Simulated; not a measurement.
The elements of this relaxed trial crystal are hidden behind letters.

```
lattice vectors (Å)
   3.0805    0.0000    0.0000
   0.0000    4.3457    0.0000
   0.0000    0.0000    3.2233
fractional positions
X 0.5000 0.5000 0.6987
X 0.0000 0.0000 0.3013
Z 0.0000 0.5000 0.2018
Z 0.5000 0.0000 0.7982
```

The calculation used an electronic-structure code, DFT PBE, scalar-relativistic, plane waves, PAW. The final run on the 4-atom cell used 420 eV, a Γ-centred 16×12×14 mesh, 0.10 eV smearing and no spin polarisation.

* Space group: Pmmn (No. 59)
* Conventional cell: a = 3.081 Å, b = 4.346 Å, c = 3.223 Å
* Volume per atom: 10.79 Å³
* Density: 15.00 g/cm³
* Energy over the elements: −0.85 eV/atom
* Gap on the 16×12×14 mesh of the 4-atom cell: 0 eV (a metal)

Energies are uncorrected and count from the elements' standard states at the same level.

Task: X is a d-block element of period 6 and Z is a p-block element of period 2. Which elements are they?

Result: X = Ta, Z = N, so the formula is TaN. Density times volume gives a mean mass of 15.00 × 10.79/1.6605 = 97.5 u per atom, and this set has 97.5 u. Among the elements that the hints allow, noble gases aside, only these give it. Ta has 6 N at 2.20–2.24 Å and 8 Ta at 2.96–3.22 Å; N has 6 Ta at 2.20–2.24 Å.

These runs have no spin–orbit coupling, which can matter for Ta. Symmetry constrained the relaxation, so the result can be a saddle point.

Wall-clock times with 4 atoms in the input, where recorded: PBE single point (3 runs), 1.7 to 7.6 s each; PBE cell relaxation (2 runs), 21 s to 2.7 min each. They ran on one thread of AMD EPYC 7B13 (Zen 3). The times give a sense of scale, and aren't a controlled comparison. The hosts were shared, so the times are rough. The program was a development build.
